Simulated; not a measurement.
Level of theory: DFT PBE, scalar-relativistic, plane waves, PAW. Settings: cutoff 420 eV, Γ-centred meshes spaced at most about 0.3 Å⁻¹, and about 0.25 Å⁻¹ or finer for metals (2π included), Gaussian smearing. Spin is collinear in cells that carry moments; the others ran without spin or lost their moments.

All energies are static (0 K, no zero-point motion).

Question: Which of these relaxed structures of CdCuO5 is the lowest in energy?
A.
(no moments)
Space group P4/nmm:1 (No. 129). a = 6.262 Å, b = 6.262 Å, c = 3.878 Å, α = 90.00°, β = 90.00°, γ = 90.00°
```json
{"atom": "Cd", "site": "2a", "symmetry": "-4m2", "x": "0.5000", "y": "0.5000", "z": "0.0000"}
{"atom": "Cu", "site": "2c", "symmetry": "4mm", "x": "0.0000", "y": "0.5000", "z": "0.6556"}
{"atom": "O", "site": "8j", "symmetry": "..m", "x": "0.2226", "y": "0.2774", "z": "0.6691"}
{"atom": "O", "site": "2c", "symmetry": "4mm", "x": "0.0000", "y": "0.5000", "z": "0.1462"}
```

B.
(parallel moments up to 0.6 μB)
Space group P4/mmm (No. 123). a = 5.025 Å, b = 5.025 Å, c = 3.495 Å, α = 90.00°, β = 90.00°, γ = 90.00°
```tsv
atom	site	symmetry	x	y	z
Cd	1d	4/mmm	0.5000	0.5000	0.5000
Cu	1a	4/mmm	0.0000	0.0000	0.0000
O	4n	m2m.	0.1339	0.5000	0.0000
O	1b	4/mmm	0.0000	0.0000	0.5000
```

C.
(no moments)
Space group P4mm (No. 99). a = 3.113 Å, b = 3.113 Å, c = 8.822 Å, α = 90.00°, β = 90.00°, γ = 90.00°
```
atom  site  symmetry       x       y       z
  Cd    1a       4mm  0.0000  0.0000  0.0023
  Cu    1b       4mm  0.5000  0.5000  0.2754
   O    1b       4mm  0.5000  0.5000  0.0484
   O    1b       4mm  0.5000  0.5000  0.4782
   O    1a       4mm  0.0000  0.0000  0.5611
   O    1a       4mm  0.0000  0.0000  0.6992
   O    1a       4mm  0.0000  0.0000  0.2653
```

Answer: A. The next of these, C, lies 68 meV/atom higher. Counting O atoms around Cd and Cu (those within 1.25 times the shortest such distance or 1.15 times the sum of covalent radii, 1.27 where that leaves under three; a plus sign parts nearer from farther groups; the shortest distance is added where it exceeds 1.18 times the sum of covalent radii): A has Cd 8+4 from 2.6 Å, Cu 6; C has Cd 5+1, Cu 1+1+4; B has Cd 8 from 2.5 Å, Cu 2. A holds O–O pairs (shortest 1.40 Å, as in peroxide); C holds O–O pairs (shortest 1.22 Å, as in O₂); B holds O–O pairs (shortest 1.35 Å, as in superoxide). All come from invented guesses. The lowest form computed isn't among them: it has space group Cmmm (No. 65), 21.0 Å³/atom and lies 25 meV/atom below the best shown.

No dispersion correction is applied, so the spacing and binding between layers, chains or molecules are poorly described (P4mm), and this can change margins and order among such cells. In such compounds of Cu a zero gap at this level may well be an artefact, since no Hubbard U is applied. In P4mm an odd number of electrons in the primitive cell allows no gap without spin; a larger cell or a magnetic state could open one. A magnetic state wasn't ruled out in cells without spin, among them P4/nmm, P4mm. The magnetic state reached may not be the lowest. Cells relaxed within their symmetry can be saddle points. Some structure types and database cells were kept out of the candidates from the start, so a known form may be missing.
